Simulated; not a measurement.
Relaxed sheet of SiSO (a trial structure of the 1H type), cell area A = 7.463 Å²:

```
CELL_PARAMETERS angstrom
2.93552 0.00000 0.00000
-1.46776 2.54224 0.00000
0.00000 0.00000 32.00000
ATOMIC_POSITIONS crystal
Si 0.00000 0.00000 0.50498
O 0.33333 0.66667 0.53696
S 0.33333 0.66667 0.45806
```

Theory: DFT PBE+D3(BJ), scalar-relativistic, plane waves, PAW. Settings: cutoff 420 eV, Γ-centred mesh 18×18×1 on the computed 3-atom cell, Gaussian smearing of 0.10 eV; no spin polarisation. No periodic images along c.

Under biaxial strain, atoms relaxed, stress positive in compression; ΔE is the free energy at this smearing, of which the stress is the derivative:

```csv
strain (%),σxx (N/m),σyy (N/m),ΔE (meV/cell),thickness (Å)
-2,4.260,4.260,40.67,2.532
+2,-3.846,-3.846,37.53,2.524
```

**Question.** Which in-plane elastic constants follow from the stresses?

**Answer.** With εxx = εyy = ε the tension along x is (C11 + C12)ε. The central difference gives C11 + C12 = (4.260 − (-3.846))/0.04 = 202.7 N/m and C22 + C12 = 202.7 N/m. The layer modulus for a change of area, (C11 + C22 + 2C12)/4, is 101.3 N/m.

**Question.** Do the energies agree?

**Answer.** The second difference [ΔE(−ε) + ΔE(+ε)]/(A·ε²) = (40.67 + 37.53) meV/(7.463 Å² × 0.0004) × 16.02 N/m per eV/Å² = 419.7 N/m should equal C11 + C22 + 2C12 = 405.3 N/m; they differ by 3.5 %, so the constants are uncertain by about that much (finite strain steps and the basis changing with the cell). The stress in compression and in tension differ in size because of the third-order constants.

**Question.** The unstrained thickness between the outer atoms is 2.525 Å. How does it respond?

**Answer.** d ln t/dε = (2.524 − 2.532)/(2.525 × 0.04) = -0.08: the sheet thins as it is stretched, as its bonds turn towards the plane.

Spin polarisation was left out, and a magnetic state may lie lower.

Wall time of the runs with 3 atoms in the input, where recorded: PBE+D3(BJ) relaxation (5 runs), 1.7 to 2.4 min each; PBE+D3(BJ) cell relaxation, 2.9 min. They ran on one thread (processor not recorded). This isn't a like-for-like benchmark. The program was a development build.
